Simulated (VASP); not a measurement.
# Al (P6/mmm) in VASP: further runs

The runs below take Al through single point, with LDA.

Program: VASP 6.6.1. These are calculated values, not measurements. Logs are shortened: lines on timing, memory, paths and dates and some standing lists are left out, and cuts for length are marked.

### 1 Starting point

Symmetry: P6/mmm, No. 191, hexagonal system. The conventional cell has a = 4.519 Å, b = 4.519 Å, c = 2.796 Å, α = 90.00°, β = 90.00°, γ = 120.00°. Al (site symmetry 6/mmm) has 14 Al at 2.80 to 2.96 Å as nearest neighbours. Around Al (site symmetry -6m2) lie 11 Al at 2.61 to 2.96 Å.

This isn't the form of Al at room conditions, which is fcc.

### 2 Single point, LDA

INCAR reads:

```
SYSTEM = Al
  PREC = Accurate
  ENCUT = 520
  EDIFF = 1E-6
  ISMEAR = -1
  SIGMA = 0.1
  LREAL = .False.
  LASPH = .True.
  NELM = 100
  ALGO = Fast
  ISIF = 2
  LWAVE = .False.
  LCHARG = .False.
  NBANDS = 12
```

KPOINTS reads:

```
regular mesh
0
Gamma
  11 11 15
  0 0 0
```

POSCAR reads:

```
Al
1.0
    4.5188008142      0.0000000000      0.0000000000
   -2.2594004071      3.9133962997      0.0000000000
    0.0000000000      0.0000000000      2.7958519765
Al
3
Direct
    1.0000000000      1.0000000000      0.0000000000
    0.3333333333      0.6666666667      0.5000000000
    0.6666666667      0.3333333333      0.5000000000
```

Potentials or basis: VASP PAW LDA potentials, release 64 (Al).

Command:

```console
$ cat potpaw_LDA.64/Al/POTCAR > POTCAR
$ mpirun -np 1 vasp_std > vasp.out
```

OUTCAR:

```text
SYSTEM = Al
   PREC = Accurate
   ENCUT = 520
   EDIFF = 1E-6
   ISMEAR = -1
   LREAL = .False.
   LASPH = .True.
   NELM = 100
   ISIF = 2

 ion  position               nearest neighbor table
   1  0.000  0.000  0.000-   2 2.96   3 2.96   2 2.96   3 2.96   2 2.96   2 2.96   3 2.96   3 2.96
                             3 2.96   3 2.96   2 2.96   2 2.96
   2  0.333  0.667  0.500-   3 2.61   3 2.61   3 2.61   1 2.96   1 2.96   1 2.96   1 2.96   1 2.96
                             1 2.96
   3  0.667  0.333  0.500-   2 2.61   2 2.61   2 2.61   1 2.96   1 2.96   1 2.96   1 2.96   1 2.96
                             1 2.96

  LATTYP: Found a hexagonal cell.
 ALAT       =     4.5188008142
 C/A-ratio  =     0.6187154715

  Lattice vectors:

 A1 = (   4.5188008142,   0.0000000000,   0.0000000000)
 A2 = (  -2.2594004071,   3.9133962997,   0.0000000000)
 A3 = (   0.0000000000,   0.0000000000,   2.7958519765)

Analysis of symmetry for initial positions (statically):
=====================================================================
 Subroutine PRICEL returns:
 Original cell was already a primitive cell.

 Routine SETGRP: Setting up the symmetry group for a
 hexagonal supercell.

 Subroutine GETGRP returns: Found 24 space group operations
 (whereof 24 operations were pure point group operations)
 out of a pool of 24 trial point group operations.

The static configuration has the point symmetry D_6h.

Analysis of symmetry for dynamics (positions and initial velocities):
=====================================================================
 Subroutine PRICEL returns:
 Original cell was already a primitive cell.

 Routine SETGRP: Setting up the symmetry group for a
 hexagonal supercell.

 Subroutine GETGRP returns: Found 24 space group operations
 (whereof 24 operations were pure point group operations)
 out of a pool of 24 trial point group operations.

The dynamic configuration has the point symmetry D_6h.

 Subroutine INISYM returns: Found 24 space group operations
 (whereof 24 operations are pure point group operations),
 and found     1 'primitive' translations

----------------------------------------------------------------------------------------

                                     Primitive cell

  volume of cell :      49.4415

  direct lattice vectors                    reciprocal lattice vectors
     4.518800814  0.000000000  0.000000000     0.221297650  0.127766258  0.000000000
    -2.259400407  3.913396300  0.000000000     0.000000000  0.255532515  0.000000000
     0.000000000  0.000000000  2.795851976     0.000000000  0.000000000  0.357672727

  length of vectors
     4.518800814  4.518800814  2.795851976     0.255532515  0.255532515  0.357672727

  position of ions in fractional coordinates (direct lattice)
     0.000000000  0.000000000  0.000000000
     0.333333333  0.666666667  0.500000000
     0.666666667  0.333333333  0.500000000

  ion indices of the primitive-cell ions
   primitive index   ion index
                 1           1
                 2           2
                 3           3

----------------------------------------------------------------------------------------

 KPOINTS: regular mesh

Automatic generation of k-mesh.
 Grid dimensions read from file:
 generate k-points for:   11   11   15

 Generating k-lattice:

  Cartesian coordinates                     Fractional coordinates (reciprocal lattice)
     0.020117968  0.011615114  0.000000000     0.090909091 -0.000000000  0.000000000
     0.000000000  0.023230229  0.000000000     0.000000000  0.090909091  0.000000000
     0.000000000  0.000000000  0.023844848     0.000000000  0.000000000  0.066666667

  Length of vectors
     0.023230229  0.023230229  0.023844848

  Shift w.r.t. Gamma in fractional coordinates (k-lattice)
     0.000000000  0.000000000  0.000000000

 Subroutine IBZKPT returns following result:
 ===========================================

 Found    128 irreducible k-points:

 Following reciprocal coordinates:
            Coordinates               Weight
  0.000000  0.000000  0.000000      1.000000
  0.090909 -0.000000  0.000000      6.000000
  0.181818 -0.000000  0.000000      6.000000
  0.272727 -0.000000  0.000000      6.000000
  0.363636 -0.000000  0.000000      6.000000
  0.454545 -0.000000  0.000000      6.000000
[... 16 lines left out ...]
  0.090909  0.090909  0.066667     12.000000
  0.181818  0.090909  0.066667     24.000000
 [... further k-points ...]
   k-points           NKPTS =    128   k-points in BZ     NKDIM =    128   number of bands    NBANDS=     12
   number of dos      NEDOS =    301   number of ions     NIONS =      3
   total plane-waves  NPLWV =  31104
   dimension x,y,z NGX =    36 NGY =   36 NGZ =   24
   dimension x,y,z NGXF=    72 NGYF=   72 NGZF=   48
   ions per type =               3
   NGX,Y,Z   is equivalent  to a cutoff of  13.24, 13.24, 14.27 a.u.
   NGXF,Y,Z  is equivalent  to a cutoff of  26.49, 26.49, 28.54 a.u.
 SYSTEM =  Al
   PREC   = accura    normal or accurate (medium, high low for compatibility)
   ISTART =      0    job   : 0-new  1-cont  2-samecut
   ICHARG =      2    charge: 1-file 2-atom 10-const
   ISPIN  =      1    spin polarized calculation?
   LNONCOLLINEAR =      F non collinear calculations
   LSORBIT =      F    spin-orbit coupling
   LASPH  =      T    aspherical Exc in radial PAW
   ENCUT  =  520.0 eV  38.22 Ry    6.18 a.u.   8.40  8.40  5.20*2*pi/ulx,y,z
   NELM   =    100;   NELMIN=  2; NELMDL= -5     # of ELM steps
   EDIFF  = 0.1E-05   stopping-criterion for ELM
   LREAL  =      F    real-space projection
   EDIFFG = 0.1E-04   stopping-criterion for IOM
   NSW    =      0    number of steps for IOM
   IBRION =     -1    ionic relax: 0-MD 1-quasi-New 2-CG
   NFREE  =      0    steps in history (QN), initial steepest desc. (CG)
   ISIF   =      2    stress and relaxation
   ISYM   =      2    0-nonsym 1-usesym 2-fastsym
   POTIM  = 0.5000    time-step for ionic-motion
   TEBEG  =    0.0;   TEEND  =   0.0 temperature during run
   PSTRESS=    0.0 pullay stress
   NELECT =       9.0000    total number of electrons
   NUPDOWN=      -1.0000    fix difference up-down
   EMIN   =  10.00;   EMAX   =-10.00  energy-range for DOS
   EFERMI =   0.00;   METHOD = LEGACY
   ISMEAR =    -1;   SIGMA  =   0.10  broadening in eV -4-tet -1-fermi 0-gaus
   EFERMI_NEDOS =   21; number of points for ismear=-14 and -15
   IALGO  =     68    algorithm
   IMIX   =      4    mixing-type and parameters
     AMIX     =   0.40;   BMIX     =  1.00
     AMIX_MAG =   1.60;   BMIX_MAG =  1.00
  volume/ion in A,a.u.               =      16.48       111.22
  Fermi-wavevector in a.u.,A,eV,Ry     =   0.927809  1.753305 11.712298  0.860830
  Thomas-Fermi vector in A             =   2.053918
   LORBIT       =      0    0 simple, 1 ext, 2 COOP (PROOUT), +10 PAW based schemes
   GGA     = CA    functional components
   LHFCALC =     F    Hartree Fock is set to
   AEXX    =    0.0000 exact exchange contribution
   IVDW    =     0    specifies the selected vdW correction
   LEPSILON=     F    determine dielectric tensor
   LRPA    =     F    only Hartree local field effects (RPA)
 non-spin polarized calculation
 RMM-DIIS sequential band-by-band and
  energy-cutoff  :      520.00
  volume of cell :       49.44
 maximum number of plane-waves:      1360
 NGX is ok and might be reduce to    36
   NGX = 17   NGY = 17   NGZ = 11

 number of electron       9.0000000 magnetization

 Free energy of the ion-electron system (eV)
  ---------------------------------------------------
  ext. energy  EPLUGINS =         0.00000000
  ---------------------------------------------------
  free energy    TOTEN  =       -12.23838003 eV

  energy without entropy =      -12.19811350  energy(sigma->0) =      -12.21824676

 E-fermi :   7.7678     XC(G=0): -10.3440

 val. band max:        7.7567164806   @ k =   0.3636  -0.0000   0.2667
 cond. band min:       7.7791178585   @ k =   0.1818  -0.0000   0.4000
 fundamental gap:      0.0224013778
 Fermi energy:         7.7677742464

 k-point     1 :       0.0000    0.0000    0.0000
  band No.  band energies     occupation
      1      -3.3118      2.00000
      2       5.7103      2.00000
      3       5.7103      2.00000
      4       5.8036      2.00000
      5       5.8036      2.00000
      6       6.5986      1.99998
      7       6.7142      1.99995
      8      14.1573      0.00000
      9      15.1337      0.00000
     10      21.4572      0.00000
     11      21.7402      0.00000
     12      21.7416      0.00000

 k-point     2 :       0.0909   -0.0000    0.0000
  band No.  band energies     occupation
      1      -3.2321      2.00000
      2       4.4117      2.00000
      3       5.0181      2.00000
      4       5.5047      2.00000
      5       6.6437      1.99997
      6       7.3271      1.97590
      7       7.8555      0.58742
      8      14.2246      0.00000
      9      15.1917      0.00000
     10      20.5112      0.00000
     11      20.5311      0.00000
     12      20.9317      0.00000

 k-point     3 :       0.1818   -0.0000    0.0000
  band No.  band energies     occupation
      1      -2.9932      2.00000
      2       2.9935      2.00000
      3       4.4291      2.00000
      4       4.9261      2.00000
      5       7.6761      1.42886
      6       8.3422      0.00638
      7       9.6502      0.00000
      8      14.4266      0.00000
      9      15.3489      0.00000
     10      18.7321      0.00000
     11      18.9479      0.00000
     12      19.6443      0.00000
[... 286 lines left out ...]
 k-point    23 :       0.0909    0.0909    0.0667
  band No.  band energies     occupation
      1      -2.9892      2.00000
      2       3.8170      2.00000
      3       3.8276      2.00000
      4       6.2889      2.00000
      5       6.3932      2.00000
      6       8.8586      0.00004
      7       8.8717      0.00003
      8      12.6175      0.00000
      9      17.0972      0.00000
     10      18.7253      0.00000
     11      18.8221      0.00000
     12      18.8929      0.00000

 k-point    24 :       0.1818    0.0909    0.0667
  band No.  band energies     occupation
      1      -2.6714      2.00000
      2       2.4657      2.00000
      3       3.2955      2.00000
      4       5.8339      2.00000
      5       7.4475      1.92189
      6       9.9480      0.00000
      7      10.7194      0.00000
      8      12.8926      0.00000
      9      16.6991      0.00000
     10      17.4836      0.00000
     11      17.7414      0.00000
     12      18.2405      0.00000

 [... further k-points ...]

------------------------ aborting loop because EDIFF is reached ----------------------------------------

  FORCE on cell =-STRESS in cart. coord.  units (eV):
  Direction    XX          YY          ZZ          XY          YZ          ZX
  --------------------------------------------------------------------------------------
  -------------------------------------------------------------------------------------
  Total        0.1307830      0.1307830     -0.2897410      0.0000000     -0.0000000      0.0000000
  in kB        4.2380936      4.2380936     -9.3892167      0.0000000     -0.0000000      0.0000000
  external PRESSURE =      -0.3043432 kB  Pullay stress =       0.0000000 kB

 VOLUME and BASIS-vectors are now :
 -----------------------------------------------------------------------------
  energy-cutoff  :      520.00
  volume of cell :       49.44
      direct lattice vectors                 reciprocal lattice vectors
     4.518800814  0.000000000  0.000000000     0.221297650  0.127766258  0.000000000
    -2.259400407  3.913396300  0.000000000     0.000000000  0.255532515  0.000000000
     0.000000000  0.000000000  2.795851976     0.000000000  0.000000000  0.357672727

 POSITION                                       TOTAL-FORCE (eV/Angst)
 -----------------------------------------------------------------------------------
      0.00000      0.00000      0.00000         0.000000      0.000000      0.000000
     -0.00000      2.60893      1.39793        -0.000000      0.000000      0.000000
      2.25940      1.30447      1.39793         0.000000      0.000000     -0.000000
 -----------------------------------------------------------------------------------
    total drift:                               -0.000000     -0.000000     -0.000000

  FREE ENERGIE OF THE ION-ELECTRON SYSTEM (eV)
  ---------------------------------------------------
  free  energy   TOTEN  =       -12.2383800279 eV

  energy  without entropy=      -12.1981134997  energy(sigma->0) =      -12.21824676
```

Wall time 21 s (1 thread of Intel Xeon 6975P-C (Granite Rapids), shared host); peak memory 0.17 GiB.

Results:

```yaml
Free_energy: -12.2384 eV
Pressure: 0.0 GPa
Band_gap_on_the_k_mesh: none (metal or under the smearing width)
```

Stress tensor (GPa, compression positive):
```
 0.42  0.00  0.00
 0.00  0.42  0.00
 0.00  0.00 -0.94
```

### 3 Single point, LDA

This run uses another cell than the first one, of 14.50 Å³/atom, 0.880 times its volume.

INCAR reads:

```
SYSTEM = Al
PREC = Accurate
ENCUT = 520
EDIFF = 1E-6
ISMEAR = -1
SIGMA = 0.1
LREAL = .False.
LASPH = .True.
NELM = 60
ALGO = Normal
ISIF = 2
LWAVE = .False.
LCHARG = .True.
GGA = CA
LELF = .True.
LVHAR = .True.
NBANDS = 12
```

KPOINTS reads:

```
Automatic mesh
0
Gamma
  9 9 13
  0 0 0
```

POSCAR reads:

```
Al
1.0
    4.3302943902      0.0000000000      0.0000000000
   -2.1651471951      3.7501449478      0.0000000000
    0.0000000000      0.0000000000      2.6792201355
Al
3
Direct
    1.0000000000      1.0000000000      0.0000000000
    0.3333333333      0.6666666667      0.5000000000
    0.6666666667      0.3333333333      0.5000000000
```

Potentials or basis: VASP PAW LDA potentials, release 64 (Al).

Command:

```console
$ cat potpaw_LDA.64/Al/POTCAR > POTCAR
$ mpirun -np 1 vasp_std > vasp.out
```

Run time: 10 s. Hardware: 1 thread of Intel Xeon 6975P-C (Granite Rapids), shared host; peak memory 0.15 GiB.

The run converged. Its results:

```
Free energy            : -12.0169 eV
Pressure               : 12.4 GPa
Band gap on the k mesh : none (metal or under the smearing width)
```

Stress tensor (GPa, compression positive):
```
13.85  0.00  0.00
 0.00 13.85  0.00
 0.00  0.00  9.50
```

Levels at points of the mesh, in eV from the Fermi level:
```tsv
k point	band 1	band 2	band 3	band 4	band 5	band 6	band 7	band 8
(0.00, 0.00, 0.00)	-12.03	-2.41	-2.41	-2.33	-2.33	-0.92	-0.78	7.06
```

(Part 1 of 2 ends here.)
